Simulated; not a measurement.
The calculation used DFT PBE, scalar-relativistic, plane waves, PAW. Settings: cutoff 420 eV, Γ-centred meshes spaced at most about 0.3 Å⁻¹ (2π included), Gaussian smearing. No spin polarisation.

All energies are static (0 K, no zero-point motion).

Two relaxed structures of Mg₅CdS₆:

A.

```cif
data_structure
_symmetry_space_group_name_H-M 'P-3m1'
_symmetry_Int_Tables_number 164
_cell_length_a 3.7300
_cell_length_b 3.7300
_cell_length_c 18.3097
_cell_angle_alpha 90.000
_cell_angle_beta 90.000
_cell_angle_gamma 120.000
_cell_volume 220.61
loop_
_atom_site_label
_atom_site_type_symbol
_atom_site_symmetry_multiplicity
_atom_site_Wyckoff_symbol
_atom_site_fract_x
_atom_site_fract_y
_atom_site_fract_z
_atom_site_occupancy
Mg1 Mg 2 d 0.33333 0.66667 0.83589 1
Mg2 Mg 1 a 0.00000 0.00000 0.00000 1
Mg3 Mg 2 d 0.33333 0.66667 0.32835 1
Cd1 Cd 1 b 0.00000 0.00000 0.50000 1
S1 S 2 d 0.66667 0.33333 0.91796 1
S2 S 2 c 0.00000 0.00000 0.24616 1
S3 S 2 d 0.66667 0.33333 0.40954 1
```

B.

```cif
data_structure
_symmetry_space_group_name_H-M 'P4/mmm'
_symmetry_Int_Tables_number 123
_cell_length_a 3.7351
_cell_length_b 3.7351
_cell_length_c 15.8645
_cell_angle_alpha 90.000
_cell_angle_beta 90.000
_cell_angle_gamma 90.000
_cell_volume 221.32
loop_
_atom_site_label
_atom_site_type_symbol
_atom_site_symmetry_multiplicity
_atom_site_Wyckoff_symbol
_atom_site_fract_x
_atom_site_fract_y
_atom_site_fract_z
_atom_site_occupancy
Mg1 Mg 2 g 0.00000 0.00000 0.66346 1
Mg2 Mg 1 d 0.50000 0.50000 0.50000 1
Mg3 Mg 2 h 0.50000 0.50000 0.17101 1
Cd1 Cd 1 a 0.00000 0.00000 0.00000 1
S1 S 1 b 0.00000 0.00000 0.50000 1
S2 S 2 h 0.50000 0.50000 0.33590 1
S3 S 2 g 0.00000 0.00000 0.17279 1
S4 S 1 c 0.50000 0.50000 0.00000 1
```

Question: Which placement of the atoms is lower in energy, and by how much?

Answer: A is lower, by 3 meV/atom. The two share one framework of sites and differ in which element sits where. A has Mg and Cd ordered on rock salt sites, space group P-3m1 (No. 164), 18.4 Å³/atom and a gap of 1.92 eV on its mesh; B has Mg and Cd ordered on rock salt sites, space group P4/mmm (No. 123), 18.4 Å³/atom and a gap of 1.18 eV. Counting S atoms around Cd and Mg (those within 1.25 times the shortest such distance or 1.15 times the sum of covalent radii, 1.27 where that leaves under three), A and B both have Mg 6, Cd 6. In A, Mg on a site of symmetry 3m has 6 S at 2.63 Å; around Cd lie 6 S at 2.72 Å; around S on its first site lie 6 Mg at 2.63 Å; 4 more sites not described. In B, around Mg on a site of symmetry 4mm lie 6 S at 2.59–2.64 Å; Cd is surrounded by 6 S at 2.64–2.74 Å; S on a site of symmetry 4/mmm is surrounded by 6 Mg at 2.59–2.64 Å; 5 more sites not described. Both come from invented guesses.

Kohn–Sham gaps at this level usually fall short of measured ones. Cells relaxed within their symmetry can be saddle points.
